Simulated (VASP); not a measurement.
Wanted: the native input for a VASP 6.6.1 run.

* Task: single point
* Functional: PBE
* Potentials or basis: VASP PAW PBE potentials, release 64 (Sr_sv, Te)
* Cutoff: 520 eV
* k mesh: 6 × 6 × 4
* Occupations: gaussian, width 0.01 eV
* Spin: no spin polarisation
* Dipole correction: no
* Further INCAR settings: ALGO = Normal; EDIFF = 1e-06; NBANDS = 24

The structure of SrTe lies in POSCAR:

```
SrTe
1.0
    5.6771238615      0.0000000000      0.0000000000
   -2.8385619308      4.9165334845      0.0000000000
    0.0000000000      0.0000000000      6.6418215129
Sr Te
2 2
Direct
    0.3333333333      0.6666666667     -0.0625034512
    0.6666666667      0.3333333333      0.4374965488
    0.3333333333      0.6666666667      0.4375034512
    0.6666666667      0.3333333333      0.9375034512
```

The cell was built by a generator and needn't be a form met in nature.

These files were run (other wordings do the same):

INCAR

```
SYSTEM = SrTe
  ALGO = Normal
  EDIFF = 1E-6
  ENCUT = 520
  GGA = PE
  ISIF = 2
  ISMEAR = 0
  LASPH = .TRUE.
  LCHARG = .FALSE.
  LREAL = .FALSE.
  LWAVE = .FALSE.
  NBANDS = 24
  NELM = 100
  PREC = Accurate
  SIGMA = 0.01
```

KPOINTS

```
k-points
0
G
  6 6 4
  0 0 0
```

Potentials or basis: VASP PAW PBE potentials, release 64 (Sr_sv, Te).

Command:

```bash
$ cat potpaw_PBE.64/Sr_sv/POTCAR potpaw_PBE.64/Te/POTCAR > POTCAR
$ mpirun -np 1 vasp_std > vasp.out
```

It gave:

* Pressure: 0.3 GPa
* Band gap on the k mesh: 2.13 eV, indirect (least direct gap 2.27 eV)

Caveat: spin-orbit coupling is left out, which moves the levels of the heavy elements.

Wall time 110 s on 1 thread of Intel(R) Xeon(R) Platinum 8375C CPU @ 2.90GHz (Ice Lake) (shared host), peak memory 0.32 GiB.
